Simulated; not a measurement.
**Lu, fcc: geometry optimisation**

Method: DFT, LDA (PW92), plane waves (420 eV) with PAW, scalar-relativistic. (PAW data from PBE, frozen cores regenerated.)

k-point mesh 11×11×11, Fermi-Dirac smearing 0.1 eV, no spin polarisation. Cell and atoms relax.

Starting structure:

```yaml
crystal:
  lattice:
    - [0.0, 2.4523337552, 2.4523337552]
    - [2.4523337552, 0.0, 2.4523337552]
    - [2.4523337552, 2.4523337552, 0.0]
  atoms:
    - { symbol: Lu, position: [0.0, 0.0, 0.0] }
hamiltonian:
  xc: lda
  pseudopotentials:
    kind: paw
    paw:
      Lu: "pseudopotentials/Lu.paw"
basis:
  ecutwfc: 420
  fft_grid_basis: typed
kpoints:
  mp_grid: { grid: [11, 11, 11], shift: [0, 0, 0] }
magnetization:
  spin_polarized: false
scf:
  occupations: { method: fermi_dirac, width: 0.1 }
relax:
  max_steps: 60
  f_tol: 0.01
  cell: {}
```

Problem. The pressure at the start is -5.7 GPa. By how much does the volume change?

Solution. From 29.50 to 25.62 Å³ per atom, -13.1 %. The final cell has a = 4.680 Å.

Problem. How much energy does the relaxation gain?

Solution. 77.1 meV per atom.

Path of the relaxation (the plane waves are chosen anew near the end, which can shift the energy a little):

```json
{"step": "0", "E − E(final) (meV/atom)": "77.12", "V (Å³/atom)": "29.496", "P (GPa)": "-5.72", "max force (eV/Å)": "0.000"}
{"step": "1", "E − E(final) (meV/atom)": "-0.26", "V (Å³/atom)": "25.848", "P (GPa)": "-0.45", "max force (eV/Å)": "0.000"}
{"step": "2", "E − E(final) (meV/atom)": "-0.64", "V (Å³/atom)": "25.578", "P (GPa)": "0.09", "max force (eV/Å)": "0.000"}
{"step": "3", "E − E(final) (meV/atom)": "-0.64", "V (Å³/atom)": "25.622", "P (GPa)": "0.00", "max force (eV/Å)": "0.000"}
{"step": "4", "E − E(final) (meV/atom)": "0.00", "V (Å³/atom)": "25.622", "P (GPa)": "-0.02", "max force (eV/Å)": "0.000"}
```

Timing: the run behind this took 3.9 s (wall time) on 2 threads of Arm Neoverse V2. The host was shared, and the program was a development build.
